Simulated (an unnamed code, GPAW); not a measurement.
# Geometry or basis: what sets the conductance of benzene-1,4-diamine between two Au chains, part 3 of 4

Wanted: T(E) of benzene-1,4-diamine between two Au chains at a relaxed geometry in two programs, beside the unrelaxed structure.

GPAW 26.7.0 and the unnamed code; unnamed-code plane waves; relaxation of the junction with the lead ends held; PAW set soft_1 (the session's first sound run).

So far, transmission at the Fermi level (one spin): step 3 (plane waves, PBE) 0.00816. Also conductance of the perfect lead (G₀): step 3 1.02.

### 4. GPAW, dzp

Localised orbitals split the wire into layers that couple to their neighbours alone, which is what the Green's function method needs; double zeta with polarisation is the usual level for numbers.

This step: GPAW LCAO, PAW setups; Landauer transmission from Green's functions with principal layers (ASE), zero bias (GPAW 26.7.0).

The input, run.py:

```python
import json
import numpy as np
from ase import Atoms
from ase.transport.calculators import TransportCalculator
from gpaw import GPAW, FermiDirac
from gpaw.lcao.tools import get_lcao_hamiltonian
from scipy.linalg import eigh

# The junction with lead layers at both ends, along the third cell vector
device = Atoms(
    ['Au', 'Au', 'Au', 'Au', 'Au', 'Au', 'H', 'H', 'N', 'C', 'H', 'H', 'C', 'C', 'C', 'C', 'H', 'H', 'C', 'N', 'H', 'H', 'Au', 'Au', 'Au', 'Au', 'Au', 'Au'],
    positions=[
        [5.39886, 5.03827, 1.30000],
        [5.39886, 5.03827, 3.90000],
        [5.39886, 5.03827, 6.50000],
        [5.39886, 5.03827, 9.10000],
        [5.23143, 6.12815, 11.47521],
        [5.34219, 5.06396, 13.78197],
        [4.68365, 3.29172, 15.57735],
        [6.32567, 3.43576, 15.57231],
        [5.45350, 3.95014, 15.71982],
        [5.40935, 4.49955, 17.05140],
        [7.55218, 4.74463, 17.20856],
        [3.25506, 4.40181, 17.20818],
        [6.59022, 4.85784, 17.71107],
        [4.18660, 4.66629, 17.71101],
        [6.54996, 5.36186, 19.01044],
        [4.14634, 5.17007, 19.01053],
        [7.48149, 5.62697, 19.51282],
        [3.18452, 5.28327, 19.51321],
        [5.32723, 5.52887, 19.67013],
        [5.28319, 6.07994, 21.00080],
        [6.06262, 6.72537, 21.14822],
        [4.41915, 6.60826, 21.14295],
        [5.35375, 4.97313, 22.94759],
        [5.41992, 3.92186, 25.26216],
        [5.39886, 5.03827, 27.63088],
        [5.39886, 5.03827, 30.23088],
        [5.39886, 5.03827, 32.83088],
        [5.39886, 5.03827, 35.43088]],
    cell=[[10.79771, 0.0, 0.0], [0.0, 10.07655, 0.0], [0.0, 0.0, 36.73088]],
    pbc=True)

# One principal layer of the lead: the first 3 atoms of the device
lead = Atoms(
    ['Au', 'Au', 'Au'],
    positions=[
        [5.39886, 5.03827, 1.30000],
        [5.39886, 5.03827, 3.90000],
        [5.39886, 5.03827, 6.50000]],
    cell=[[10.79771, 0.0, 0.0], [0.0, 10.07655, 0.0], [0.0, 0.0, 7.8]],
    pbc=True)

settings = dict(mode='lcao', basis='dzp', xc='PBE', h=0.18,
                occupations=FermiDirac(0.1), maxiter=250,
                mixer=dict(beta=0.1, nmaxold=8, weight=100.0),
                convergence=dict(density=0.0001))
energies = np.arange(-2, 2 + 1e-9, 0.025)
eta = 0.0001
n1, n2 = 1, 1
# k and -k transmit alike, so half of the mesh across the current serves
mesh = [(i, j) for i in range(n1) for j in range(n2) if (i, j) <= (-i % n1, -j % n2)]
weights = np.array([1 if (i, j) == (-i % n1, -j % n2) else 2 for i, j in mesh]) / (n1 * n2)

# [... helper functions left out ...]
fermi_lead = ground_state(lead, (1, 1, 15), 'lead.txt')
fermi_device = ground_state(device, (1, 1, 2), 'device.txt')
# [... loop over the mesh left out, but for ...]
        # Shift the lead onto the potential of the device's first layer
        shift = ((H[:, 0, 0] - H0[:, 0, 0]) / S0[0, 0]).real.mean()
# [...]
kT = 8.617333e-5 * 300
bias = [0.1, 0.2, 0.5, 1.0, 1.5, 2.0]
# [... integrals and printing left out ...]
```

Command:

```sh
OMP_NUM_THREADS=1 OPENBLAS_NUM_THREADS=1 python run.py
```

Numbers of over 12 decimals in the logs are rounded to 6 here.

The log of the run:

```text
basis functions: device 324, principal layer 45
Fermi level: lead -4.9341 eV, device -3.8591 eV; lead shifted by -0.0236 eV
largest coupling past the next layer 2.46e-07 eV, largest misfit of the first layer 0.141 eV
  E-E_F (eV)   T (one spin)  [channel counts left out]
    -2.000    2.5137e-01
    -1.975    2.6981e-01
    -1.950    2.9758e-01
    -1.925    3.4420e-01
    -1.900    4.3302e-01
    -1.875    6.2993e-01
    -1.850    9.7357e-01
    -1.825    7.2322e-01
    -1.800    7.5234e-02
    -1.775    2.5183e-02
    -1.750    3.8918e-02
    -1.725    4.9690e-02
    -1.700    5.5219e-02
    -1.675    5.4571e-02
    -1.650    4.7066e-02
    -1.625    3.3590e-02
[...]
1.825    7.2563e-01
     1.850    7.6644e-01
     1.875    8.0474e-01
     1.900    8.4000e-01
     1.925    8.7185e-01
     1.950    9.0007e-01
     1.975    9.2454e-01
     2.000    9.4528e-01
conductance at 300 K: 0.010128 G0 a cell; thermopower 5.95 uV/K
current from the zero-bias T(E) at 0.1 V: 0.078929 uA
current from the zero-bias T(E) at 0.2 V: 0.16127 uA
current from the zero-bias T(E) at 0.5 V: 0.45197 uA
current from the zero-bias T(E) at 1.0 V: 0.88369 uA
current from the zero-bias T(E) at 1.5 V: 1.385 uA
current from the zero-bias T(E) at 2.0 V: 2.1235 uA
```

This step gave:

```
conductance                                    : 0.01013 G₀
largest coupling past the next principal layer : 2.46e-7 eV
largest misfit of the first principal layer    : 0.1407 eV
shift that aligns the lead                     : -0.02361 eV
basis functions of the junction                : 324
basis functions of a principal layer           : 45
transmission at the Fermi level (one spin)     : 0.009999
```

One spin. Table of transmission, zone mean by energy, zero at the Fermi level:

```tsv
energy (eV)	transmission, zone mean
-2.000	0.251
-1.850	0.974
-1.800	0.0752
-1.600	0.0182
-1.400	0.844
-1.375	0.922
-1.200	0.0288
-1.000	0.00886
-0.800	0.00807
-0.600	0.00907
-0.400	0.0104
-0.200	0.0176
0.000	0.01000
0.200	0.0101
0.400	0.0119
0.600	0.0158
0.800	0.0253
1.000	0.0394
1.200	0.0745
1.400	0.158
1.600	0.352
1.800	0.683
2.000	0.945
```

Not self-consistent under bias; the bias window is split evenly. Current through one cell, from the zero-bias transmission against bias:

```tsv
bias (V)	current through one cell, from the zero-bias transmission (μA)
0.100	0.0789
0.200	0.161
0.500	0.452
1.000	0.884
1.500	1.38
2.000	2.12
```

The transmission of the three most open eigenchannels by energy, zero at the Fermi level:

```tsv
energy (eV)	channel 1	channel 2	channel 3
-2.000	0.251	5.1e-6	4.6e-7
-1.900	0.433	2.9e-6	9.8e-8
-1.800	0.0703	0.00494	1.8e-8
-1.700	0.0552	4.0e-6	8.6e-8
-1.600	0.0182	1.6e-7	4.5e-8
-1.500	0.00267	9.5e-6	8.0e-11
-1.400	0.844	5.1e-8	2.3e-9
-1.300	0.0511	3.8e-7	1.4e-7
-1.200	0.0288	4.4e-6	3.2e-7
-1.100	0.0146	3.8e-5	2.0e-6
-1.000	0.00886	2.7e-6	8.8e-7
-0.900	0.00857	6.1e-7	3.7e-7
-0.800	0.00807	4.4e-7	1.8e-7
-0.700	0.00876	7.1e-8	5.7e-8
-0.600	0.00907	3.0e-8	2.4e-8
-0.500	0.00953	1.4e-8	1.4e-8
-0.400	0.0104	1.1e-8	7.0e-9
-0.300	0.00984	8.6e-9	3.5e-9
-0.200	0.0176	1.7e-9	2.5e-10
-0.100	0.0111	0	0
0.000	0.01000	0	0
0.100	0.00981	0	0
0.200	0.0101	0	0
0.300	0.0108	0	0
0.400	0.0119	0	0
0.500	0.0135	0	0
0.600	0.0158	0	0
0.700	0.0189	0	0
0.800	0.0253	0	0
0.900	0.0300	0	0
1.000	0.0394	0	0
1.100	0.0534	0	0
1.200	0.0745	0	0
1.300	0.107	0	0
1.400	0.158	0	0
1.500	0.236	0	0
1.600	0.352	0	0
1.700	0.507	0	0
1.800	0.683	0	0
1.900	0.840	0	0
2.000	0.945	0	0
```

At the Fermi level T is 0.01000 against 0.00816 in plane waves. Couplings past the next layer reach 2.5e-7 eV, small enough to drop; the matrix elements of the cell's first layer differ from the bulk lead's by up to 0.14 eV. That layer keeps its own values in the calculation, and only beyond it is the lead taken as perfect. The Fermi levels of lead and junction count from different zeros of potential, one for each periodic cell; with both set to zero, the small remaining shift is what aligns them. Without spin-orbit coupling, which is large for these atoms, channel counts and T are those of the scalar-relativistic bands. By hand: G = 0.01013 × 77.48 μS = 0.785 μS, a resistance of 1274 kΩ; at 0.1 V a linear junction would pass 0.0785 μA, and the integral over the bias window gives 0.0789 μA.

### 5. Single-zeta polarised basis

One radial function a shell plus polarisation makes the matrices smaller; the question is what that costs.

run.py: that of step 4 with these lines changed.

```diff
@@ -53,3 +53,3 @@
 
-settings = dict(mode='lcao', basis='dzp', xc='PBE', h=0.18,
+settings = dict(mode='lcao', basis='szp(dzp)', xc='PBE', h=0.18,
                 occupations=FermiDirac(0.1), maxiter=250,
```

The log of the run:

```text
basis functions: device 212, principal layer 27
Fermi level: lead -4.7727 eV, device -3.8071 eV; lead shifted by -0.0274 eV
largest coupling past the next layer 2.47e-07 eV, largest misfit of the first layer 0.144 eV
  E-E_F (eV)   T (one spin)  [channel counts left out]
    -2.000    4.6737e-02
    -1.975    4.9220e-02
    -1.950    5.2111e-02
[...]
1.975    8.6380e-02
     2.000    8.5327e-02
conductance at 300 K: 0.020205 G0 a cell; thermopower -7.042 uV/K
current from the zero-bias T(E) at 0.1 V: 0.15817 uA
current from the zero-bias T(E) at 0.2 V: 0.32775 uA
current from the zero-bias T(E) at 0.5 V: 0.93101 uA
current from the zero-bias T(E) at 1.0 V: 2.3771 uA
current from the zero-bias T(E) at 1.5 V: 8.135 uA
current from the zero-bias T(E) at 2.0 V: 23.496 uA
```

This step gave:

```
conductance                                    : 0.02020 G₀
largest coupling past the next principal layer : 2.47e-7 eV
largest misfit of the first principal layer    : 0.1441 eV
shift that aligns the lead                     : -0.02741 eV
basis functions of the junction                : 212
basis functions of a principal layer           : 27
transmission at the Fermi level (one spin)     : 0.01975
```

The conductance, 0.0202 G₀, lies 99 % above that of the dzp run.

### 6. GPAW, sz: basis = "sz(dzp)"

One function for each valence shell of the setup, as for a first survey of a large system.

run.py: that of step 5 with these lines changed.

```diff
@@ -53,3 +53,3 @@
 
-settings = dict(mode='lcao', basis='szp(dzp)', xc='PBE', h=0.18,
+settings = dict(mode='lcao', basis='sz(dzp)', xc='PBE', h=0.18,
                 occupations=FermiDirac(0.1), maxiter=250,
```

The log of the run:

```text
basis functions: device 112, principal layer 18
Fermi level: lead -4.7146 eV, device -3.7587 eV; lead shifted by -0.0335 eV
largest coupling past the next layer 2.47e-07 eV, largest misfit of the first layer 0.139 eV
  E-E_F (eV)   T (one spin)  [channel counts left out]
    -2.000    4.0098e-02
    -1.975    4.3300e-02
    -1.950    4.7082e-02
[...]
1.975    7.4551e-02
     2.000    7.4349e-02
conductance at 300 K: 0.037984 G0 a cell; thermopower -10.26 uV/K
current from the zero-bias T(E) at 0.1 V: 0.29788 uA
current from the zero-bias T(E) at 0.2 V: 0.62054 uA
current from the zero-bias T(E) at 0.5 V: 1.8012 uA
current from the zero-bias T(E) at 1.0 V: 5.4881 uA
current from the zero-bias T(E) at 1.5 V: 19.436 uA
current from the zero-bias T(E) at 2.0 V: 29.085 uA
```

This step gave:

```
conductance                                 : 0.03798 G₀
largest misfit of the first principal layer : 0.1387 eV
shift that aligns the lead                  : -0.03350 eV
basis functions of the junction             : 112
basis functions of a principal layer        : 18
transmission at the Fermi level (one spin)  : 0.03697
```

The conductance, 0.0380 G₀, lies 275 % above that of the dzp run.

### 7. LDA in the dzp basis: xc = "LDA"

Back in the dzp basis, the functional changes from PBE to LDA, to set the spread between functionals beside that between bases.

run.py: that of step 6 with these lines changed.

```diff
@@ -53,3 +53,3 @@
 
-settings = dict(mode='lcao', basis='sz(dzp)', xc='PBE', h=0.18,
+settings = dict(mode='lcao', basis='dzp', xc='LDA', h=0.18,
                 occupations=FermiDirac(0.1), maxiter=250,
```

The log of the run:

```text
basis functions: device 324, principal layer 45
Fermi level: lead -5.2992 eV, device -4.2231 eV; lead shifted by -0.0187 eV
largest coupling past the next layer 2.28e-07 eV, largest misfit of the first layer 0.131 eV
  E-E_F (eV)   T (one spin)  channels
    -2.000    1.5754e-01    3.0000
    -1.975    2.0137e-01    3.0000
    -1.950    2.2489e-01    3.0000
[...]
1.975    8.4054e-01    1.0000
     2.000    8.6662e-01    1.0000
conductance at 300 K: 0.010821 G0 a cell; thermopower 7.816 uV/K
current from the zero-bias T(E) at 0.1 V: 0.084571 uA
current from the zero-bias T(E) at 0.2 V: 0.17452 uA
current from the zero-bias T(E) at 0.5 V: 0.48757 uA
current from the zero-bias T(E) at 1.0 V: 0.94993 uA
current from the zero-bias T(E) at 1.5 V: 1.498 uA
current from the zero-bias T(E) at 2.0 V: 2.3141 uA
```

Numbers from this step:

- conductance: 0.01082 G₀
- largest coupling past the next principal layer: 2.28e-7 eV
- largest misfit of the first principal layer: 0.1308 eV
- shift that aligns the lead: -0.01870 eV
- basis functions of the junction: 324
- basis functions of a principal layer: 45
- transmission at the Fermi level (one spin): 0.01063

The conductance, 0.0108 G₀, lies 6.8 % above that of the dzp run.

### 8. Without the relaxation: geometry = "as built"

The dzp basis with PBE on the structure as first built shows what the relaxation was worth.

run.py: that of step 7 with these lines changed.

```diff
@@ -16,22 +16,22 @@
         [5.39886, 5.03827, 9.10000],
-        [5.23143, 6.12815, 11.47521],
-        [5.34219, 5.06396, 13.78197],
-        [4.68365, 3.29172, 15.57735],
-        [6.32567, 3.43576, 15.57231],
-        [5.45350, 3.95014, 15.71982],
-        [5.40935, 4.49955, 17.05140],
-        [7.55218, 4.74463, 17.20856],
-        [3.25506, 4.40181, 17.20818],
-        [6.59022, 4.85784, 17.71107],
-        [4.18660, 4.66629, 17.71101],
-        [6.54996, 5.36186, 19.01044],
-        [4.14634, 5.17007, 19.01053],
-        [7.48149, 5.62697, 19.51282],
-        [3.18452, 5.28327, 19.51321],
-        [5.32723, 5.52887, 19.67013],
-        [5.28319, 6.07994, 21.00080],
-        [6.06262, 6.72537, 21.14822],
-        [4.41915, 6.60826, 21.14295],
-        [5.35375, 4.97313, 22.94759],
-        [5.41992, 3.92186, 25.26216],
+        [5.39886, 5.03827, 11.70000],
+        [5.39886, 5.03827, 14.30000],
+        [4.55580, 3.25001, 15.64196],
+        [6.24189, 3.25000, 15.64196],
+        [5.39885, 3.77135, 15.86045],
+        [5.39885, 4.32861, 17.14391],
+        [7.54770, 4.47258, 17.27724],
+        [3.25000, 4.47259, 17.27725],
+        [6.59774, 4.70572, 17.74971],
+        [4.19997, 4.70573, 17.74971],
+        [6.59774, 5.37082, 18.98116],
+        [4.19997, 5.37083, 18.98116],
+        [7.54771, 5.60396, 19.45363],
+        [3.25000, 5.60397, 19.45363],
+        [5.39886, 5.74794, 19.58696],
+        [5.39886, 6.30520, 20.87043],
+        [6.24191, 6.82654, 21.08892],
+        [4.55581, 6.82655, 21.08892],
+        [5.39886, 5.03827, 22.43088],
+        [5.39886, 5.03827, 25.03088],
         [5.39886, 5.03827, 27.63088],
@@ -53,3 +53,3 @@
 
-settings = dict(mode='lcao', basis='dzp', xc='LDA', h=0.18,
+settings = dict(mode='lcao', basis='dzp', xc='PBE', h=0.18,
                 occupations=FermiDirac(0.1), maxiter=250,
```

The log of the run:

```text
basis functions: device 324, principal layer 45
Fermi level: lead -4.9341 eV, device -3.9144 eV; lead shifted by -0.0209 eV
largest coupling past the next layer 2.46e-07 eV, largest misfit of the first layer 0.049 eV
  E-E_F (eV)   T (one spin)  [channel counts left out]
    -2.000    3.7146e-01
    -1.975    3.3912e-01
    -1.950    3.1273e-01
[...]
1.975    2.0338e-01
     2.000    2.1754e-01
conductance at 300 K: 0.22274 G0 a cell; thermopower 15.14 uV/K
current from the zero-bias T(E) at 0.1 V: 1.734 uA
current from the zero-bias T(E) at 0.2 V: 3.5109 uA
current from the zero-bias T(E) at 0.5 V: 8.5786 uA
current from the zero-bias T(E) at 1.0 V: 15.968 uA
current from the zero-bias T(E) at 1.5 V: 23.04 uA
current from the zero-bias T(E) at 2.0 V: 30.019 uA
```

Numbers from this step:

```
conductance                                    : 0.2227 G₀
largest coupling past the next principal layer : 2.46e-7 eV
largest misfit of the first principal layer    : 0.04938 eV
shift that aligns the lead                     : -0.02088 eV
transmission at the Fermi level (one spin)     : 0.2200
```

The conductance, 0.223 G₀, lies a factor of 22 above that of the dzp run.

### 9. The ladder

Times are wall times on the hardware named with each run. The runs compared:

```tsv
no.	run	conductance (G₀)	time	memory (GiB)
1	pw PBE	0.008244	5.9 min	6.0
2	dzp	0.01013	-	-
3	szp	0.02020	-	-
4	sz	0.03798	-	-
5	dzp LDA	0.01082	-	-
6	asbuilt	0.2227	-	-
```

### 10. Comparison

The curves are compared point by point over the common energies.

This step: comparison of transmission over codes, levels and geometry; PAW set soft_1 (GPAW 26.7.0).

Ladder, by row:

```tsv
step	code	T at the Fermi level (sum over the listed spins)	conductance (G0)	r.m.s. T(E) from the first	wall time (s)	peak memory (GiB)	threads
pw-pbe	unnamed code	0.008157	0.008244	0	356.9	6.014	4
dzp	GPAW	0.009999	0.01013	0.2763	-	-	1
szp	GPAW	0.01975	0.02021	0.335	-	-	1
sz	GPAW	0.03697	0.03798	0.3408	-	-	1
dzp-LDA	GPAW	0.01063	0.01082	0.2578	-	-	1
asbuilt	GPAW	0.22	0.2227	0.2228	-	-	1
```

Table of transmission, zone mean, sum over the listed spins by energy, zero at the Fermi level:

```tsv
energy (eV)	pw-pbe	dzp	szp	sz	dzp-LDA	asbuilt
-2.000	0.445	0.251	0.0467	0.0401	0.158	0.371
-1.900	0.467	0.433	0.0597	0.0574	0.272	0.273
-1.850	0.492	0.974	0.0702	0.0752	0.400	0.245
-1.800	0.614	0.0752	0.0412	0.0994	0.985	0.224
-1.725	0.994	0.0497	0.0479	0.0159	0.0680	0.203
-1.700	0.916	0.0552	0.102	0.0432	0.0761	0.197
-1.600	0.00306	0.0182	0.0468	0.0884	0.0884	0.180
-1.575	0.224	0.00682	0.0521	0.0893	0.0764	0.177
-1.500	0.640	0.00268	0.0515	0.0760	0.0139	0.170
-1.475	0.985	0.0167	0.0400	0.0568	0.00374	0.168
-1.400	0.118	0.844	0.00327	0.00462	0.0284	0.165
-1.375	0.0577	0.922	0.00269	0.0212	0.243	0.165
-1.325	0.0301	0.125	0.633	0.920	0.979	0.168
-1.300	0.0323	0.0511	0.827	0.567	0.620	0.171
-1.200	0.323	0.0288	0.0236	0.0197	0.0244	0.235
-1.150	0.874	0.0227	0.00984	0.00860	0.0170	0.381
-1.100	0.112	0.0147	0.00590	0.00521	0.0279	0.318
-1.000	0.0244	0.00886	0.0117	0.00970	0.0143	0.278
-0.900	0.0152	0.00857	0.00688	0.00695	0.0114	0.273
-0.800	0.0114	0.00807	0.00574	0.00678	0.0116	0.275
-0.700	0.0102	0.00876	0.00623	0.00762	0.0106	0.271
-0.600	0.00972	0.00907	0.00703	0.00944	0.0105	0.262
-0.500	0.00959	0.00953	0.00838	0.0120	0.0107	0.253
-0.400	0.00993	0.0104	0.0100	0.0154	0.0116	0.250
-0.300	0.0116	0.00984	0.0105	0.0156	0.0108	0.257
-0.200	0.0147	0.0176	0.0233	0.0378	0.0184	0.253
-0.100	0.00942	0.0111	0.0193	0.0349	0.0123	0.285
0.000	0.00816	0.01000	0.0198	0.0370	0.0106	0.220
0.100	0.00754	0.00981	0.0238	0.0471	0.0104	0.185
0.200	0.00733	0.0101	0.0309	0.0654	0.0107	0.159
0.300	0.00740	0.0108	0.0428	0.0995	0.0114	0.139
0.400	0.00774	0.0119	0.0641	0.169	0.0126	0.124
0.500	0.00834	0.0135	0.105	0.326	0.0143	0.112
0.600	0.00925	0.0158	0.195	0.680	0.0166	0.103
0.700	0.0105	0.0189	0.414	0.997	0.0197	0.0955
0.800	0.0123	0.0253	0.852	0.683	0.0245	0.0619
0.850	0.0135	0.0265	0.996	0.507	0.0274	0.0886
0.900	0.0148	0.0300	0.918	0.383	0.0309	0.0868
1.000	0.0183	0.0394	0.541	0.237	0.0400	0.0845
1.100	0.0232	0.0534	0.319	0.166	0.0533	0.0836
1.200	0.0301	0.0745	0.214	0.128	0.0730	0.0842
1.300	0.0403	0.107	0.161	0.106	0.103	0.0863
1.400	0.0552	0.158	0.131	0.0923	0.147	0.0903
1.500	0.0772	0.236	0.114	0.0842	0.214	0.0966
1.600	0.110	0.352	0.103	0.0794	0.312	0.106
1.700	0.157	0.507	0.0969	0.0767	0.442	0.120
1.800	0.223	0.683	0.0926	0.0755	0.596	0.140
1.900	0.308	0.840	0.0892	0.0750	0.747	0.170
2.000	0.408	0.945	0.0853	0.0743	0.867	0.218
```

(Part 3 of 4 ends here.)

[Logs are printed without paths, hosts, clocks, repeated set-up lines and the standing remarks that a program may print on its own settings, such as how far it seeks lower states.]

[Hosts, paths, dates, database ids (printed as entryN), source tags and the programs' standing remarks are cut or masked in the printed files.]
